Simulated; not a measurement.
MgSe in the h-MgO structure at its r2SCAN geometry, run in a plane-wave code at 4 levels of theory. Note: simulated data, non-magnetic, for a generated structure that need not be the stable one.

The LDA input:
```yaml
crystal:
  lattice:
    - [4.5029133391, 0.0, 0.0]
    - [-2.2514566696, 3.8996373427, 0.0]
    - [0.0, 0.0, 5.5983708746]
  atoms:
    - { symbol: Mg, position: [0.3333333333, 0.6666666667, 0.25] }
    - { symbol: Mg, position: [0.6666666667, 0.3333333333, 0.75] }
    - { symbol: Se, position: [0.6666666667, 0.3333333333, 0.25] }
    - { symbol: Se, position: [0.3333333333, 0.6666666667, 0.75] }
kpoints:
  mp_grid: { grid: [6, 6, 6] }
  band_path:
    path:
      - [0.0, 0.0, 0.0]
      - [0.5, 0.0, 0.0]
      - [0.3333333333, 0.3333333333, 0.0]
      - [0.0, 0.0, 0.5]
      - [0.5, 0.0, 0.5]
      - [0.3333333333, 0.3333333333, 0.5]
    npoints: 1
hamiltonian:
  xc: lda
scf:
  occupations: { method: fixed }
  n_extra_bands: 5
output:
  forces: true
  stress: true
  eigenvalues: true
```

Main results, then, where recorded, the levels near the gap in eV from the Fermi energy (columns number the bands from 0), one row a point of the path (Γ, M, K, A, L, H):
```
Crystal: 4 atoms, lattice volume = 98.306 Å³
Symmetry: 24 space group operations
Space group: P63/mmc (ITA 194)
```
```
Basis set: ecut = 420 eV, 1885 PW (Γ)
k-points: 28 of 216
SCF 1 converged in 7 iterations: F = -14574.583447 eV  dr2 = 1.03e-8
Free energy (F): -14574.583447 eV
Fermi energy:    5.426001 eV
--- Stress (GPa, compression-positive) ---
       -1.932774       0.000000       0.000000
        0.000000      -1.932774       0.000000
        0.000000       0.000000      -2.185211
  P = ⅓ Tr σ = -2.0169 GPa (-20.169 kbar)
```
```tsv
band_22	band_23	band_24	band_25	band_26	band_27	band_28
-2.066	-0.907	-0.907	0.000	1.787	1.860	5.110
-2.789	-2.730	-1.670	-0.898	2.454	4.191	5.517
-3.052	-2.232	-2.232	-1.431	4.167	5.029	5.029
-1.524	-1.524	-1.524	-1.524	3.600	3.600	5.175
-1.977	-1.977	-0.904	-0.904	3.659	3.659	5.362
-2.796	-2.796	-0.393	-0.393	4.868	4.868	5.631
```

LDA gives a direct gap of 1.79 eV at Γ.

Q: In the first input these blocks are replaced (the band path and keys that only write files left aside):
```yaml
hamiltonian:
  xc: pbe
scf:
  occupations: { method: fixed }
  n_extra_bands: 10
magnetization:
  noncollinear: true
  spin_orbit: true
```
What comes out?

A:
```
Basis set: ecut = 420 eV, 1885 PW (Γ)
k-points: 28 of 216
SCF 1 converged in 8 iterations: F = -14791.031695 eV  dr2 = 2.01e-8
Free energy (F): -14791.031695 eV
Fermi energy:    5.721178 eV
--- Stress (GPa, compression-positive) ---
        1.215804       0.000000       0.000000
        0.000000       1.215804       0.000000
        0.000000       0.000000       1.094135
  P = ⅓ Tr σ = 1.1752 GPa (11.752 kbar)
```
```tsv
band_44	band_45	band_46	band_47	band_48	band_49	band_50	band_51	band_52	band_53	band_54	band_55	band_56	band_57
-2.001	-2.001	-1.109	-1.109	-0.825	-0.825	0.000	0.000	2.006	2.006	2.018	2.018	5.205	5.205
-2.738	-2.738	-2.689	-2.689	-1.704	-1.704	-0.920	-0.920	2.590	2.590	4.331	4.331	5.625	5.625
-2.972	-2.972	-2.261	-2.261	-2.239	-2.239	-1.441	-1.441	4.258	4.258	5.072	5.072	5.175	5.175
-1.662	-1.662	-1.662	-1.662	-1.452	-1.452	-1.452	-1.452	3.751	3.751	3.751	3.751	5.250	5.250
-2.016	-2.016	-2.016	-2.016	-0.914	-0.914	-0.914	-0.914	3.800	3.800	3.800	3.800	5.450	5.450
-2.882	-2.882	-2.720	-2.720	-0.488	-0.488	-0.372	-0.372	4.973	4.973	4.977	4.977	5.727	5.727
```
The PBE+SOC gap is direct at Γ: 2.01 eV. At this geometry PBE+SOC finds +1.18 GPa, compression counted positive: its own equilibrium volume is larger.

r2SCAN. Against the first input these blocks differ (the band path and keys that only write files left aside):
```yaml
hamiltonian:
  xc: r2scan
```

```
Basis set: ecut = 500 eV, 2463 PW (Γ)
k-points: 28 of 216
SCF 1 converged in 7 iterations: F = -14814.766430 eV  dr2 = 8.58e-9
Free energy (F): -14814.766430 eV
Fermi energy:    5.432715 eV
--- Stress (GPa, compression-positive) ---
       -0.011906       0.000000       0.000000
        0.000000      -0.011906       0.000000
        0.000000       0.000000       0.015074
  P = ⅓ Tr σ = -0.0029 GPa (-0.029 kbar)
```
```tsv
band_22	band_23	band_24	band_25	band_26	band_27	band_28
-2.137	-0.963	-0.963	0.000	2.675	2.726	5.807
-2.797	-2.772	-1.679	-0.937	3.136	5.033	6.108
-2.986	-2.261	-2.261	-1.463	4.724	5.613	5.824
-1.587	-1.587	-1.587	-1.587	4.365	4.365	5.837
-2.026	-2.026	-0.911	-0.911	4.343	4.343	6.127
-2.828	-2.828	-0.426	-0.426	5.677	5.677	6.230
```

The r2SCAN gap is direct at Γ: 2.68 eV. The mean stress is close to zero (0.00 GPa).

HSE06. Against the first input these blocks differ (the band path and keys that only write files left aside):
```yaml
kpoints:
  mp_grid: { grid: [6, 6, 4] }
hamiltonian:
  xc: hse06
```

```
Basis set: ecut = 420 eV, 1885 PW (Γ)
k-points: 21 of 144
SCF 1 stopped early in 2 iterations: F = -14790.622598 eV  dr2 = 8.57e-5
Exchange kernel: α = 0.2500, screened, ω = 0.2079 Å⁻¹, Wigner–Seitz truncation, v(0) = 1046.7729 eV·Å³, q-mesh 6×6×4
SCF 2 stopped early in 6 iterations: F = -14794.616251 eV  dr2 = 1.35e-6
hybrid outer 1: dexx = +8.728e-3 eV, tail = 1.11e-4 eV
SCF 3 converged in 5 iterations: F = -14794.616404 eV  dr2 = 1.95e-10
hybrid outer 2: dexx = +4.660e-7 eV, tail = 3.67e-8 eV, Δε = 2.42e-3 eV
Free energy (F): -14794.616404 eV
Fermi energy:    5.119902 eV
--- Stress (GPa, compression-positive) ---
        0.054026       0.000000       0.000000
        0.000000       0.054026       0.000000
        0.000000       0.000000       0.077008
  P = ⅓ Tr σ = 0.0617 GPa (0.617 kbar)
```
```tsv
band_22	band_23	band_24	band_25	band_26	band_27	band_28
-2.262	-0.995	-0.995	0.000	2.916	2.959	6.194
-2.991	-2.974	-1.794	-0.985	3.457	5.349	6.531
-3.226	-2.422	-2.422	-1.545	5.100	6.096	6.195
-1.671	-1.671	-1.671	-1.671	4.713	4.713	6.231
-2.149	-2.149	-0.946	-0.946	4.698	4.698	6.475
-2.995	-2.995	-0.438	-0.438	5.980	5.980	6.705
```

With HSE06 the gap is 2.92 eV and direct, at Γ. The mean stress, +0.1 GPa, is small, and the program warns that its thresholds are loose for a hybrid's stress.

The hybrids run on coarser meshes, which limits their stresses and small splittings of levels.

Totals of different functionals, or with and without spin-orbit coupling, can't be compared.

Only the levels marked +SOC include spin-orbit coupling.

The meshes of the hybrids are coarse, so their gaps aren't converged to the digits shown.

Cost: 7 timed runs behind this (inputs of 4 atoms) took 6.8 s to 6.1 min of wall time each (median 25 s), on 2 threads of Intel Xeon at 2.5 GHz (Skylake/Cascade Lake). Of these: LDA single point, 6.8 s; PBE band structure, 13 s; r2SCAN single point, 16 s; PBE relaxation, 25 s; r2SCAN relaxation, 40 s; HSE06 single point, 6.1 min. Launch command: `dft run input.yaml --threads 2 --pin off --max-ram 2211MiB --backend cpu --events-out ev --progress --plain --runs-dir out`. This isn't a like-for-like benchmark. The hosts were shared with other jobs. The program was a development build.
